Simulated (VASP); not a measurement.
# SnSe: convergence, density of states

SnSe, Fm-3m (no. 225), 2 atoms in the cell. RPBE; PAW potentials Sn_d, Se (PBE set). VASP 6.6.1.

Wanted: density of states by 0.5 eV bins within 8 %.

What the run is for: density of states.

Caution: the series after EDIFF ran at its loose choice, so their scatter is partly unfinished convergence.

POSCAR:
```
SnSe
1.0
    0.0000000000      3.0100000000      3.0100000000
    3.0100000000      0.0000000000      3.0100000000
    3.0100000000      3.0100000000      0.0000000000
Sn Se
1 1
Direct
    0.0000000000      0.0000000000      0.0000000000
    0.5000000000      0.5000000000      0.5000000000
```

The series start from Plane-wave cutoff (eV): 280; k-point mesh: 11 × 11 × 11; Energy points (NEDOS): 2001; Occupations for the DOS: ISMEAR=-5; Electronic threshold (eV): 1e-6; Precision mode (PREC): Accurate. Each series keeps the choices made before it, and each single choice may use up half of a tolerance. Times cover all steps of a run.

## Plane-wave cutoff (eV)

| Plane-wave cutoff (eV) | Density of states by 0.5 eV bins, largest deviation against the largest value | Time (s) |
|---|---|---|
| 190 | 1.2 % | 16 |
| 240 | 0.28 % | 19 |
| 280 | 0.16 % | 16 |
| 310 | 0.12 % | 18 |
| 380 | 0.041 % | 31 |
| 480 (reference) | 0 % | 34 |

Chosen: 190, the loosest value from which every tighter one stays within half of the tolerance.

## k-point mesh

| k-point mesh | Density of states by 0.5 eV bins, largest deviation against the largest value |
|---|---|
| 5 × 5 × 5 | 41 % |
| 6 × 6 × 6 | 24 % |
| 7 × 7 × 7 | 34 % |
| 9 × 9 × 9 | 27 % |
| 11 × 11 × 11 | 22 % |
| 13 × 13 × 13 | 19 % |
| 16 × 16 × 16 | 7.2 % |
| 19 × 19 × 19 (reference) | 0 % |

Chosen: 19 × 19 × 19; the next looser run is off by more than half of the tolerance, so convergence isn't shown beyond this value.

## Energy points (NEDOS)

| Energy points (NEDOS) | Density of states by 0.5 eV bins, largest deviation against the largest value | Time (s) |
|---|---|---|
| 301 | 1.8 % | 33 |
| 501 | 0.67 % | 30 |
| 1001 | 0.36 % | 34 |
| 2001 | 0.096 % | 34 |
| 4001 (reference) | 0 % | 33 |

Chosen: 301.

## Occupations for the DOS

| Occupations for the DOS | Density of states by 0.5 eV bins, largest deviation against the largest value |
|---|---|
| ISMEAR=-5 | 0 % |
| ISMEAR=-4 | 0 % |
| ISMEAR=0 SIGMA=0.05 | 9.4 % |
| ISMEAR=0 SIGMA=0.1 | 8.2 % |
| ISMEAR=-15 SIGMA=0.025 | 0 % |

Chosen: ISMEAR=-5.

## Electronic threshold (eV)

| Electronic threshold (eV) | Density of states by 0.5 eV bins, largest deviation against the largest value |
|---|---|
| 0.001 | 0.85 % |
| 0.0001 | 0.035 % |
| 1e-5 | 0.035 % |
| 1e-6 (reference) | 0 % |

Chosen: 0.001.

## Precision mode (PREC)

| Precision mode (PREC) | Density of states by 0.5 eV bins, largest deviation against the largest value | Time (s) |
|---|---|---|
| Normal | 0.31 % | 15 |
| Accurate (reference) | 0 % | 23 |

Chosen: Normal.

## All choices together

| Input | Density of states by 0.5 eV bins, largest deviation against the largest value |
|---|---|
| the program's defaults in the DOS step but for cutoff and precision (naive) | 88 % |
| chosen settings | 3.2 % |
| reference settings throughout | 0 % |

The chosen settings stay within the tolerance of the reference run, but the reference itself isn't shown to be converged in: k-point mesh.

## The input

INCAR.step1:
```
GGA = RP
ISMEAR = 0
SIGMA = 0.03
LWAVE = False
LCHARG = True
NBANDS = 26
PREC = Normal
LASPH = True
LREAL = False
ALGO = Normal
EDIFF = 0.001
NELM = 120
GGA_COMPAT = False
ENCUT = 190
EFERMI = MIDGAP
```

INCAR.step2, as INCAR.step1 but for:
```
- ISMEAR = 0
- SIGMA = 0.03
- LCHARG = True
+ ISMEAR = -5
+ LCHARG = False
+ NEDOS = 301
+ LORBIT = 11
+ EMIN = -7.9793
+ EMAX = 14.0207
+ ICHARG = 11
```

KPOINTS.step1:
```
k-points
0
Gamma
  7 7 7
```

KPOINTS.step2:
```
Automatic mesh
0
Gamma
  19 19 19
  0 0 0
```

Commands (each step's output is kept before the next begins):
```
cat potpaw_PBE.64/Sn_d/POTCAR potpaw_PBE.64/Se/POTCAR > POTCAR
cp INCAR.step1 INCAR
cp KPOINTS.step1 KPOINTS
mpirun -np 1 vasp_std > vasp.out
cp INCAR.step2 INCAR
cp KPOINTS.step2 KPOINTS
mpirun -np 1 vasp_std > vasp.out
```

Limits: Spin-orbit coupling is off, though it shifts bands of the heavy elements by a tenth of an eV or more.

The chosen input took VASP 6.6.1 15 s on 1 core (Intel Xeon Platinum 8559C (Emerald Rapids)), a shared host.

## An input that fails: broad smearing (SIGMA = 0.5)

It runs to its end, but against the unchanged starting input it is off by 22 % in the density of states by 0.5 eV bins.

Changes against the starting input:
```
(step 2)
- ISMEAR = -5
- NELM = 120
- NEDOS = 2001
+ ISMEAR = 0
+ NELM = 100
+ NEDOS = 301
+ SIGMA = 0.5
```
